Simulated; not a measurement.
## CaF: stacking-fault energy from two polytypes

Level of theory: DFT PBE, scalar-relativistic, plane waves, PAW. Settings: cutoff 420 eV, Γ-centred meshes spaced at most about 0.3 Å⁻¹, and about 0.25 Å⁻¹ or finer for metals (2π included), Gaussian smearing. No spin polarisation.

All energies are static (0 K, no zero-point motion).

```csv
form,space group,cell,V (Å³/atom),gap on mesh (eV),source
zinc blende,F-43m (No. 216),a = 5.616 Å,22.14,0,invented
wurtzite,P6_3mc (No. 186),"a = 3.990 Å, c = 6.365 Å",21.93,0,invented
```

Problem. Which stacking is lower, and by how much per atom?

Solution. The zinc blende form, by 9.2 meV/atom. The wurtzite cell has c/a = 1.596, below the ideal 1.633. A third form lies lower still, litharge type, P4/nmm, by 0.32 eV/atom.

Problem. Estimate the energy of an intrinsic stacking fault in the zinc blende form, counting only the coupling of neighbouring layers.

Solution. Give each double layer a label, c where its two neighbours sit on different positions and h where they sit on the same. The zinc blende form is all c and the wurtzite form all h, so turning one layer from c to h costs the energy difference per pair of atoms: 9.2 × 2 = 18.4 meV. An intrinsic fault (…ABC|BCA…) holds two h layers, a twin boundary one. One pair of atoms covers A = (√3/2)·a² with a = 3.971 Å (the cubic edge over √2), so A = 13.656 Å². Then γ = 2 × 18.4 meV / 13.656 Å² = 2.69 meV/Å², and with 1 meV/Å² = 16.022 mJ/m² that is 43 mJ/m². A twin boundary costs about half, 22 mJ/m². Couplings to farther layers and the strain of holding the other stacking on the host's lattice are left out.

In F-43m an odd number of electrons in the primitive cell allows no gap without spin; a larger cell or a magnetic state could open one. A magnetic state wasn't ruled out in cells without spin, among them F-43m, P6_3mc.
